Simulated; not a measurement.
# SnGe (zincblende type): maximally localised Wannier functions, part 2 of 2

Where do the localised orbitals of SnGe (zincblende type) sit, how far are they spread, and how do the settings change that? Plan: PBE, anion s p, 6×6×6; PBE, anion s p, 4×4×4; PBE, anion p, 6×6×6; PBE, all s p, disentangled, 6×6×6; PBE, cation s and anion p, disentangled, 6×6×6; r2SCAN, anion s p, 6×6×6; r2SCAN, cation s and anion p, disentangled, 6×6×6; r2SCAN, all s p, disentangled, 6×6×6 (level, trial orbitals, Wannier mesh).

Plane waves, PAW; no spin-orbit coupling unless a run is so named.

## 6. PBE, cation s and anion p, disentangled, 6×6×6

Contents of input.yaml:

```yaml
crystal:
  lattice:
    - [0.0, 3.065589199, 3.065589199]
    - [3.065589199, 0.0, 3.065589199]
    - [3.065589199, 3.065589199, 0.0]
  atoms:
    - { symbol: Sn, position: [0.0, 0.0, 0.0] }
    - { symbol: Ge, position: [0.25, 0.25, 0.25] }
kpoints:
  mp_grid: { grid: [6, 6, 6] }
  band_path:
    path:
      - [[0.0, 0.0, 0.0], [-0.5, -0.5, -2.777815277004e-33], [-0.375, -0.375, 0.25]]
      - [[-0.375, 2.660305674594e-17, 0.375], [0.0, 0.0, 0.0], [5.955539010392e-18, 5.955539010392e-18, 0.5], [-0.5, -0.25, 0.25], [-0.5, -0.5, -2.777815277004e-33]]
    npoints: 10
hamiltonian:
  xc: pbe
scf:
  occupations: { method: fermi_dirac, width: 0.02 }
  n_extra_bands: 6
output:
  forces: false
  stress: false
  eigenvalues: true
  wannier:
    kmesh: [6, 6, 6]
    projections: [{ species: Sn, l: s }, { species: Ge, l: p }]
    minimise: true
    write_hr: true
    conv_tol: 1.0e-08
    max_iter: 3000
    disentanglement: { window: [-2.02, 19.98], frozen_window: [0.98, 8.78] }
```

Command:

```console
$ dft run input.yaml --threads 4 --pin off --max-ram 3686MiB --backend cpu --events-out ev --progress --plain --runs-dir out
```

What it wrote (excerpt; [...] marks lines left out):

```text
Warning: RAYON_NUM_THREADS=4 ignored (pool sized by the plan → 4); use --threads N
scf.n_extra_bands = 6 over 14 filled bands (N_el = 28.0): the run solves 20 bands
[...]
Pseudopotentials: kind: paw
Pseudopotential: Sn, paw, valence charge 14, recommended cutoff 420 eV (normal), Sn.paw
Pseudopotential: Ge, paw, valence charge 14, recommended cutoff 420 eV (normal), Ge.paw
Functional definition: PBE
[...]
Crystal: 2 atoms, lattice volume = 57.620 Å³
Basis set: ecut = 420 eV, 1139 PW (Γ)
Bands: 20, of which v1, the nominal top of the filled ones, is band 14 counted from 1 (13 counted from 0)
Symmetry: 24 space group operations
Space group: F-43m (ITA 216), of the structure as read, at distance tolerance 3.9e-5 Å
k-points: 16 of 216 (time reversal used)
[...]
SCF iter   1: F=—  HF=-10319.087508 eV  |F-HF|=—  |Δ(HF+E_count)|=         —  Δρ=8.83e-4  dr2=5.47e-4  ethr=1.77e-3  ⟨swp⟩=6.1  Hψ=1644  notcnv=0
[...]
NSCF: frozen V_eff on 19 k-points
the Wannier pass solved 19 of the 216 points of its mesh, and has the states at the others by symmetry: states obtained by the crystal's operations at points that were solved too leave a residual of 2.43e-13 eV (read by the count's bands and the next), within 6.67e-6 eV
SCF converged after 6 iterations
Free energy (F): -10319.086671 eV
[...]
E sigma→0 (E₀):  -10319.086359 eV
Entropy (-TS):   -0.000625 eV (-0.313 meV/atom)
Fermi energy:    7.917167 eV
[...]
--- Band table (eV; the first three rows and the last of 16) ---
  k-point 0: bands = ["-16.5969", "-16.5969", "-16.5969", "-16.5795", "-16.5795", "-13.6060", "-13.6060", "-13.6060", "-13.5652", "-13.5652", "-3.5139", "7.2037", "7.9754", "7.9754", "7.9754", "10.3459", "10.3459", "10.3459", "13.7087", "16.5604"]
[...]
Wannier search: line search 1 of at most 3000: gauge-dependent spread (as the search counts it) 36.1856409 Å², largest recent change 1.2e1 Å² and fall left 5.1e0 Å² against conv_tol 1.0e-8 Å², 0 stops escaped
```

It took 4.3 s on 4 threads of Arm Neoverse V1, shared host; peak memory 0.42 GiB.

The windows are typed on the program's own energy scale, on which the last band filled by count tops at 7.98 eV (the bands overlap, so it is not filled everywhere).

The head of wannier.spreads.toml:

```toml
omega_i_ang2 = 16.477041361163288
omega_d_ang2 = 0.3453780376540107
omega_od_ang2 = 2.377766270551078
omega_total_ang2 = 19.200185669368377
least_projectability = -2.3417496376266014e-17
b_vectors_match_mmn = true
n_iter = 54
converged = true
rejected_fitted_steps = 1
dis_converged = true
dis_n_iter = 90
dis_n_moved = 1
dis_level_miss = 0.019766997985926557
```

The functions (centres in Å, on-site energies from the highest level of the last filled band):

| n | x | y | z | spread (Å²) | on-site (eV) | nearest atoms | distance (Å) |
| --- | --- | --- | --- | --- | --- | --- | --- |
| 1 | 0.637 | -0.637 | -0.637 | 4.800 | -2.404 | Sn1 | 1.10 |
| 2 | 2.429 | 2.429 | 0.637 | 4.800 | -2.404 | Sn1 | 1.10 |
| 3 | 0.637 | 0.637 | 0.637 | 4.800 | -2.404 | Sn1 | 1.10 |
| 4 | 2.429 | 0.637 | 2.429 | 4.800 | -2.404 | Sn1 | 1.10 |

The least projectability is 0.00: some state is hardly reached by the trial orbitals.

## 7. r2SCAN, anion s p, 6×6×6

input.yaml: that of step 6 with these lines changed.

```diff
@@ -16,3 +16,3 @@
 hamiltonian:
-  xc: pbe
+  xc: r2scan
 scf:
@@ -26,3 +26,3 @@
     kmesh: [6, 6, 6]
-    projections: [{ species: Sn, l: s }, { species: Ge, l: p }]
+    projections: [{ species: Ge, l: s }, { species: Ge, l: p }]
     minimise: true
@@ -31,2 +31 @@
     max_iter: 3000
-    disentanglement: { window: [-2.02, 19.98], frozen_window: [0.98, 8.78] }
```

Command:

```console
$ dft run input.yaml --threads 4 --pin off --max-ram 3686MiB --backend cpu --events-out ev --progress --plain --runs-dir out
```

What it wrote (excerpt; [...] marks lines left out):

```text
Warning: RAYON_NUM_THREADS=4 ignored (pool sized by the plan → 4); use --threads N
scf.n_extra_bands = 6 over 14 filled bands (N_el = 28.0): the run solves 20 bands
[...]
Pseudopotentials: kind: paw
Pseudopotential: Sn, paw, valence charge 14, recommended cutoff 500 eV (meta_gga), Sn.paw
Pseudopotential: Ge, paw, valence charge 14, recommended cutoff 500 eV (meta_gga), Ge.paw
Functional definition: r2SCAN
[...]
Crystal: 2 atoms, lattice volume = 57.620 Å³
Basis set: ecut = 500 eV, 1459 PW (Γ), exchange–correlation on 128×128×128 points (64 copies of the dense FFT grid, shifted against one another)
Bands: 20, of which v1, the nominal top of the filled ones, is band 14 counted from 1 (13 counted from 0)
Symmetry: 24 space group operations
Space group: F-43m (ITA 216), of the structure as read, at distance tolerance 3.9e-5 Å
k-points: 16 of 216 (time reversal used)
[...]
NSCF: frozen V_eff on 19 k-points
the Wannier pass solved 19 of the 216 points of its mesh, and has the states at the others by symmetry: states obtained by the crystal's operations at points that were solved too leave a residual of 3.45e-13 eV (read by the count's bands and the next), within 6.67e-6 eV
SCF converged after 6 iterations
Free energy (F): -10341.450139 eV
[...]
E sigma→0 (E₀):  -10341.449961 eV
Entropy (-TS):   -0.000355 eV (-0.177 meV/atom)
Fermi energy:    7.817052 eV
[...]
--- Band table (eV; the first three rows and the last of 16) ---
  k-point 0: bands = ["-17.3561", "-17.3561", "-17.3561", "-17.3350", "-17.3350", "-14.4724", "-14.4724", "-14.4724", "-14.4248", "-14.4248", "-4.1603", "7.3886", "7.8032", "7.8032", "7.8032", "10.3508", "10.3508", "10.3508", "14.0792", "16.8211"]
[...]
Wannier search: line search 1 of at most 3000: gauge-dependent spread (as the search counts it) 5.6067171 Å², largest recent change 9.1e-1 Å² and fall left 6.4e-3 Å² against conv_tol 1.0e-8 Å², 0 stops escaped
```

Wall time 5.1 s (4 threads of Arm Neoverse V1, shared host); peak memory 0.48 GiB.

wannier.win names the bands that the functions span: 11, combinations of 12-15 (counted from 1; 14 are filled). Combinations are drawn from entangled bands, so such a model needn't follow any one band.

The head of wannier.spreads.toml:

```toml
omega_i_ang2 = 9.590622479186507
omega_d_ang2 = 0.006812406934673547
omega_od_ang2 = 0.6323545250758822
omega_total_ang2 = 10.229789411197062
least_projectability = 0.6464314562993796
b_vectors_match_mmn = true
n_iter = 24
converged = true
rejected_fitted_steps = 0
```

The functions (centres in Å, on-site energies from the highest level of the last filled band):

| n | x | y | z | spread (Å²) | on-site (eV) | nearest atoms | distance (Å) |
| --- | --- | --- | --- | --- | --- | --- | --- |
| 1 | 0.853 | 2.213 | 2.213 | 2.557 | -5.248 | Ge2 | 1.18 |
| 2 | 2.213 | 0.853 | 2.213 | 2.557 | -5.248 | Ge2 | 1.18 |
| 3 | 0.853 | 0.853 | 0.853 | 2.557 | -5.248 | Ge2 | 1.18 |
| 4 | 2.213 | 2.213 | 0.853 | 2.557 | -5.248 | Ge2 | 1.18 |

## 8. r2SCAN, cation s and anion p, disentangled, 6×6×6

input.yaml: that of step 7 with these lines changed.

```diff
@@ -26,3 +26,3 @@
     kmesh: [6, 6, 6]
-    projections: [{ species: Ge, l: s }, { species: Ge, l: p }]
+    projections: [{ species: Sn, l: s }, { species: Ge, l: p }]
     minimise: true
@@ -31 +31,2 @@
     max_iter: 3000
+    disentanglement: { window: [-2.2, 19.8], frozen_window: [0.8, 8.6] }
```

Command:

```console
$ dft run input.yaml --threads 4 --pin off --max-ram 3686MiB --backend cpu --events-out ev --progress --plain --runs-dir out
```

What it wrote (excerpt; [...] marks lines left out):

```text
Warning: RAYON_NUM_THREADS=4 ignored (pool sized by the plan → 4); use --threads N
scf.n_extra_bands = 6 over 14 filled bands (N_el = 28.0): the run solves 20 bands
[...]
Pseudopotentials: kind: paw
Pseudopotential: Sn, paw, valence charge 14, recommended cutoff 500 eV (meta_gga), Sn.paw
Pseudopotential: Ge, paw, valence charge 14, recommended cutoff 500 eV (meta_gga), Ge.paw
Functional definition: r2SCAN
[...]
Crystal: 2 atoms, lattice volume = 57.620 Å³
Basis set: ecut = 500 eV, 1459 PW (Γ), exchange–correlation on 128×128×128 points (64 copies of the dense FFT grid, shifted against one another)
Bands: 20, of which v1, the nominal top of the filled ones, is band 14 counted from 1 (13 counted from 0)
Symmetry: 24 space group operations
Space group: F-43m (ITA 216), of the structure as read, at distance tolerance 3.9e-5 Å
k-points: 16 of 216 (time reversal used)
[...]
SCF iter   1: F=—  HF=-10341.443983 eV  |F-HF|=—  |Δ(HF+E_count)|=         —  Δρ=5.71e-3  dr2=1.03e-2  dr2_τ=4.45e-3  ethr=1.77e-3  ⟨swp⟩=6.1  Hψ=1667  notcnv=0
[...]
the Wannier pass solved 19 of the 216 points of its mesh, and has the states at the others by symmetry: states obtained by the crystal's operations at points that were solved too leave a residual of 3.13e-13 eV (read by the count's bands and the next), within 6.67e-6 eV
SCF converged after 6 iterations
Free energy (F): -10341.450139 eV
[...]
E sigma→0 (E₀):  -10341.449961 eV
Entropy (-TS):   -0.000355 eV (-0.177 meV/atom)
Fermi energy:    7.817052 eV
[...]
--- Band table (eV; the first three rows and the last of 16) ---
  k-point 0: bands = ["-17.3561", "-17.3561", "-17.3561", "-17.3350", "-17.3350", "-14.4724", "-14.4724", "-14.4724", "-14.4248", "-14.4248", "-4.1603", "7.3886", "7.8032", "7.8032", "7.8032", "10.3508", "10.3508", "10.3508", "14.0792", "16.8211"]
[...]
Wannier search: line search 1 of at most 3000: gauge-dependent spread (as the search counts it) 32.2724451 Å², largest recent change 7.2e0 Å² and fall left 2.7e-1 Å² against conv_tol 1.0e-8 Å², 0 stops escaped
WARN: <dir> by an estimate from the overlaps, the levels of the selected subspace lie 0.024 eV from the frozen bands on average, midway between mesh points. Up to 0.02 eV counts as a good interpolation. More projections, another frozen window or a finer output.wannier.kmesh can bring them closer
```

Wall time 7.6 s (4 threads of Arm Neoverse V1, shared host); peak memory 0.55 GiB.

The windows are typed on the program's own energy scale, on which the last band filled by count tops at 7.80 eV.

The head of wannier.spreads.toml:

```toml
omega_i_ang2 = 15.404051130604287
omega_d_ang2 = 0.20099408213157555
omega_od_ang2 = 1.8575023338743801
omega_total_ang2 = 17.462547546610242
least_projectability = -1.867093549808973e-17
b_vectors_match_mmn = true
n_iter = 97
converged = true
rejected_fitted_steps = 2
dis_converged = true
dis_n_iter = 55
dis_n_moved = 1
dis_level_miss = 0.023510043409617536
```

The functions (centres in Å, on-site energies from the highest level of the last filled band):

| n | x | y | z | spread (Å²) | on-site (eV) | nearest atoms | distance (Å) |
| --- | --- | --- | --- | --- | --- | --- | --- |
| 1 | 0.800 | -0.800 | -0.800 | 4.366 | -2.108 | Ge2 | 1.27 |
| 2 | 2.265 | 2.265 | 0.800 | 4.366 | -2.108 | Ge2 | 1.27 |
| 3 | 0.800 | 0.800 | 0.800 | 4.366 | -2.108 | Ge2 | 1.27 |
| 4 | 2.265 | 0.800 | 2.265 | 4.366 | -2.108 | Ge2 | 1.27 |

The least projectability is 0.00: some state is hardly reached by the trial orbitals.

## 9. r2SCAN, all s p, disentangled, 6×6×6

input.yaml: that of step 8 with these lines changed.

```diff
@@ -19,3 +19,3 @@
   occupations: { method: fermi_dirac, width: 0.02 }
-  n_extra_bands: 6
+  n_extra_bands: 8
 output:
@@ -26,3 +26,7 @@
     kmesh: [6, 6, 6]
-    projections: [{ species: Sn, l: s }, { species: Ge, l: p }]
+    projections:
+      - { species: Ge, l: s }
+      - { species: Ge, l: p }
+      - { species: Sn, l: s }
+      - { species: Sn, l: p }
     minimise: true
@@ -31,2 +35,2 @@
     max_iter: 3000
-    disentanglement: { window: [-2.2, 19.8], frozen_window: [0.8, 8.6] }
+    disentanglement: { window: [-18.2, 23.8], frozen_window: [-0.2, 9.3] }
```

Command:

```console
$ dft run input.yaml --threads 4 --pin off --max-ram 3686MiB --backend cpu --events-out ev --progress --plain --runs-dir out
```

What it wrote:

```text
Warning: RAYON_NUM_THREADS=4 ignored (pool sized by the plan → 4); use --threads N
scf.n_extra_bands = 8 over 14 filled bands (N_el = 28.0): the run solves 22 bands
Engine: dft, aarch64-unknown-linux-gnu
Pseudopotentials: kind: paw
Pseudopotential: Sn, paw, valence charge 14, recommended cutoff 500 eV (meta_gga), Sn.paw
Pseudopotential: Ge, paw, valence charge 14, recommended cutoff 500 eV (meta_gga), Ge.paw
Functional definition: r2SCAN
  parameter k0 = 0.174
  parameter k1 = 0.065
  parameter a1 = 4.9479
  exchange = r2scan_x(k0 = k0, k1 = k1, a1 = a1)
  correlation = r2scan_c
Crystal: 2 atoms, lattice volume = 57.620 Å³
Basis set: ecut = 500 eV, 1459 PW (Γ), exchange–correlation on 128×128×128 points (64 copies of the dense FFT grid, shifted against one another)
Bands: 22, of which v1, the nominal top of the filled ones, is band 14 counted from 1 (13 counted from 0)
Symmetry: 24 space group operations
Space group: F-43m (ITA 216), of the structure as read, at distance tolerance 3.9e-5 Å
k-points: 16 of 216 (time reversal used)
Non-local potential: Sn, projectors of the file, l = 0: 2, l = 1: 2, l = 2: 2, l = 3: 2
Non-local potential: Ge, projectors of the file, l = 0: 2, l = 1: 2, l = 2: 3, l = 3: 1
PAW form: soft (Blöchl's): semilocal exchange-correlation on the pseudo side does not see the compensation charge
PAW frozen core: Sn, regenerated for the run's functional (the file was generated under x = pbe(κ = 0.804, μ = 0.2195149727645171), c = pbe(β = 0.06672455060314922))
PAW frozen core: Ge, regenerated for the run's functional (the file was generated under x = pbe(κ = 0.804, μ = 0.2195149727645171), c = pbe(β = 0.06672455060314922))
PAW one-centre angular grid: Sn, 590 points (default); XC on 249 of its mesh's 2787 points in the sphere
PAW one-centre angular grid: Ge, 590 points (default); XC on 160 Gauss nodes
Initial density: superposition of atomic densities (neutral atoms: chi_scale 0, normalization atom), corrected by the library's trained network
Initial wavefunctions: pseudopotential atomic-orbital guess
Functional: x = r2scan, c = r2scan; τ floored in thin density (d = 2e-4 eV/Å³)
SCF iter   1: F=—  HF=-10341.443972 eV  |F-HF|=—  |Δ(HF+E_count)|=         —  Δρ=5.70e-3  dr2=1.03e-2  dr2_τ=4.45e-3  ethr=1.77e-3  ⟨swp⟩=6.1  Hψ=1810  notcnv=0
preconditioner: auto → none  [insulator: Δε(μ)=0.177 eV  Ē_g=25.537 eV  σ=0.020 eV  W_gap=0.67  n_scr=14 (ndim 8)  ℏωp=25.9 eV  f_vac=0.091  D(μ)=0.31/eV (n_scr^D=0)  ε∞_Penn≈2.0]
SCF iter   2: F=—  HF=-10341.450043 eV  |F-HF|=—  |Δ(HF+E_count)|=   6.07e-3  Δρ=1.81e-3  dr2=9.30e-4  dr2_τ=2.53e-5  ethr=3.68e-5  ⟨swp⟩=2.7  Hψ=798  notcnv=0  defer=52
SCF iter   3: F=—  HF=-10341.450095 eV  |F-HF|=—  |Δ(HF+E_count)|=   5.24e-5  Δρ=1.01e-3  dr2=2.33e-4  dr2_τ=4.00e-6  ethr=3.32e-6  ⟨swp⟩=2.0  Hψ=560  notcnv=0  defer=52
SCF iter   4: F=—  HF=-10341.450149 eV  |F-HF|=—  |Δ(HF+E_count)|=   5.40e-5  Δρ=3.36e-4  dr2=2.91e-5  dr2_τ=4.64e-7  ethr=8.32e-7  ⟨swp⟩=2.2  Hψ=409  notcnv=0  defer=52
SCF iter   5: F=—  HF=-10341.450139 eV  |F-HF|=—  |Δ(HF+E_count)|=   1.05e-5  Δρ=4.54e-5  dr2=4.93e-7  dr2_τ=8.62e-9  ethr=1.04e-7  ⟨swp⟩=2.1  Hψ=409  notcnv=0  defer=52
SCF iter   6: F=-10341.450139 eV  HF=-10341.450139 eV  |F-HF|=5.69e-9  |Δ(HF+E_count)|=   8.28e-8  Δρ=5.06e-6  dr2=5.62e-9  dr2_τ=1.81e-10  ethr=3.57e-10  ⟨swp⟩=7.5  Hψ=1497  notcnv=0
SCF 1 converged in 6 iterations: F = -10341.450139 eV  dr2 = 5.62e-9
NSCF: frozen V_eff on 62 k-points
NSCF: frozen V_eff on 19 k-points
the Wannier pass solved 19 of the 216 points of its mesh, and has the states at the others by symmetry: states obtained by the crystal's operations at points that were solved too leave a residual of 1.96e-13 eV (read by the count's bands and the next), within 6.67e-6 eV
NSCF: frozen V_eff on 19 k-points
the Wannier pass solved 19 of the 216 points of its mesh, and has the states at the others by symmetry: states obtained by the crystal's operations at points that were solved too leave a residual of 3.42e-13 eV (read by the count's bands and the next), within 6.67e-6 eV
SCF converged after 6 iterations
Free energy (F): -10341.450139 eV
Harris-Foulkes:  -10341.450139 eV  (|F-HF|=5.69e-9)
Internal energy: -10341.449784 eV  (E = F + TS)
E sigma→0 (E₀):  -10341.449961 eV
Entropy (-TS):   -0.000355 eV (-0.177 meV/atom)
Fermi energy:    7.817041 eV
--- Per-component energies (eV) ---
  E_band       = -297.626291
  E_kinetic    = 297.555645
  E_local      = -3687.036928  (includes V_loc(G=0)·N_el)
  E_nonlocal   = 387.119665
  E_hartree    = 1779.014978
  E_xc         = -442.733283
  E_vxc        = -171.167435  (∫ρ·V_xc dr)
  E_paw        = -6195.345292  (= ΣΔE_a)
  E_vpaw       = -692.547773  (= ΣTr[D̂ρ^β])
  E_aug_tail   = 0.000012  (compensation charges beyond the density's cutoff)
  E_vtau       = 10.420944  (kinetic-family band-sum trace: ∫τ·v_τ [+ j·A + Jᵃ·Aᵃ] dr)
  E_ewald      = -2479.674135
  E_core_change = -0.350446  (= ΣΔE_core)
  E_smearing   = -0.000355  (= −TS)
  E_closure    = 0.000000  (closes the sum)
  Σ components = -10341.450139   (vs F -10341.450139, Δ=0.00e0)
--- Band table (eV; the first three rows and the last of 16) ---
  k-point 0: bands = ["-17.3561", "-17.3561", "-17.3561", "-17.3350", "-17.3350", "-14.4723", "-14.4723", "-14.4723", "-14.4247", "-14.4247", "-4.1603", "7.3886", "7.8032", "7.8032", "7.8032", "10.3507", "10.3507", "10.3507", "14.0792", "16.8211", "16.8211", "17.7220"]
  k-point 1: bands = ["-17.3564", "-17.3564", "-17.3558", "-17.3341", "-17.3341", "-14.4739", "-14.4687", "-14.4687", "-14.4251", "-14.4251", "-3.8569", "4.7600", "7.3306", "7.3306", "8.5931", "10.9699", "10.9699", "11.6403", "15.2905", "15.7548", "15.7548", "17.0543"]
  k-point 2: bands = ["-17.3569", "-17.3569", "-17.3554", "-17.3328", "-17.3328", "-14.4772", "-14.4625", "-14.4625", "-14.4249", "-14.4249", "-3.0259", "2.1328", "6.7238", "6.7238", "8.1850", "11.5028", "11.5028", "14.1094", "15.2482", "16.2635", "16.2635", "19.4393"]
  k-point 15: bands = ["-17.3600", "-17.3574", "-17.3527", "-17.3326", "-17.3295", "-14.4906", "-14.4479", "-14.4464", "-14.4305", "-14.4249", "-1.0395", "-0.0081", "4.4450", "4.4855", "10.3189", "10.6325", "13.7944", "14.1505", "17.6768", "18.5560", "19.5726", "19.5766"]
Wannier search: line search 1 of at most 3000: gauge-dependent spread (as the search counts it) 6.4662539 Å², largest recent change 1.7e0 Å² and fall left 2.6e-3 Å² against conv_tol 1.0e-8 Å², 0 stops escaped
```

Wall time 7.2 s (4 threads of Arm Neoverse V1, shared host); peak memory 0.55 GiB.

The windows are typed on the program's own energy scale, on which the last band filled by count tops at 7.80 eV.

The head of wannier.spreads.toml:

```toml
omega_i_ang2 = 12.695839496656959
omega_d_ang2 = 0.04626998777683144
omega_od_ang2 = 1.7411411674990063
omega_total_ang2 = 14.483250651932796
least_projectability = 0.8136150972090863
b_vectors_match_mmn = true
n_iter = 27
converged = true
rejected_fitted_steps = 1
dis_converged = true
dis_n_iter = 159
dis_n_moved = 0
dis_level_miss = 0.017968384945085052
```

The functions (centres in Å, on-site energies from the highest level of the last filled band):

| n | x | y | z | spread (Å²) | on-site (eV) | nearest atoms | distance (Å) |
| --- | --- | --- | --- | --- | --- | --- | --- |
| 1 | 1.946 | 1.119 | 1.119 | 1.689 | -0.787 | Ge2 | 0.72 |
| 2 | 1.119 | 1.946 | 1.119 | 1.689 | -0.787 | Ge2 | 0.72 |
| 3 | 1.119 | 1.119 | 1.946 | 1.689 | -0.787 | Ge2 | 0.72 |
| 4 | 1.946 | 1.946 | 1.946 | 1.689 | -0.787 | Ge2 | 0.72 |
| 5 | -0.496 | -0.496 | -0.496 | 1.932 | 0.057 | Sn1 | 0.86 |
| 6 | 0.496 | 0.496 | -0.496 | 1.932 | 0.057 | Sn1 | 0.86 |
| 7 | 0.496 | -0.496 | 0.496 | 1.932 | 0.057 | Sn1 | 0.86 |
| 8 | -0.496 | 0.496 | 0.496 | 1.932 | 0.057 | Sn1 | 0.86 |

## 10. All runs side by side

| run | functions | total spread (Å²) | invariant part (Å²) | mean spread (Å²) | time |
| --- | --- | --- | --- | --- | --- |
| PBE, anion s p, 6×6×6 | 4 | 10.514 | 9.847 | 2.628 | 2.6 s |
| PBE, anion s p, 4×4×4 | 4 | 8.865 | 8.159 | 2.216 | 1.9 s |
| PBE, anion p, 6×6×6 | 3 | 15.448 | 13.776 | 5.149 | 2.4 s |
| PBE, all s p, disentangled, 6×6×6 | 8 | 14.524 | 12.713 | 1.816 | 5.8 s |
| PBE, cation s and anion p, disentangled, 6×6×6 | 4 | 19.200 | 16.477 | 4.800 | 4.3 s |
| r2SCAN, anion s p, 6×6×6 | 4 | 10.230 | 9.591 | 2.557 | 5.1 s |
| r2SCAN, cation s and anion p, disentangled, 6×6×6 | 4 | 17.463 | 15.404 | 4.366 | 7.6 s |
| r2SCAN, all s p, disentangled, 6×6×6 | 8 | 14.483 | 12.696 | 1.810 | 7.2 s |

## 11. What came out

What follows sums up all 2 parts.

```
                                                       quantity                         value
                            total spread, PBE, anion s p, 6×6×6     10.51 Å² over 4 functions
                            total spread, PBE, anion s p, 4×4×4      8.87 Å² over 4 functions
                              total spread, PBE, anion p, 6×6×6     15.45 Å² over 3 functions
                total spread, PBE, all s p, disentangled, 6×6×6     14.52 Å² over 8 functions
   total spread, PBE, cation s and anion p, disentangled, 6×6×6     19.20 Å² over 4 functions
                         total spread, r2SCAN, anion s p, 6×6×6     10.23 Å² over 4 functions
total spread, r2SCAN, cation s and anion p, disentangled, 6×6×6     17.46 Å² over 4 functions
             total spread, r2SCAN, all s p, disentangled, 6×6×6     14.48 Å² over 8 functions
                                       centres of the first set  1.18 Å from the nearest atom
```

What this shows: With PBE, anion s p, 6×6×6 the 4 functions move off the atoms, with a mean spread of 2.63 Å²; 94 % of the total is gauge invariant. The total spread goes from 8.87 Å² on 4×4×4 to 10.51 Å² on 6×6×6: finite differences in k understate it on coarse meshes. On one set and mesh the functional gives 10.51 (PBE), 10.23 (r2SCAN) Å².
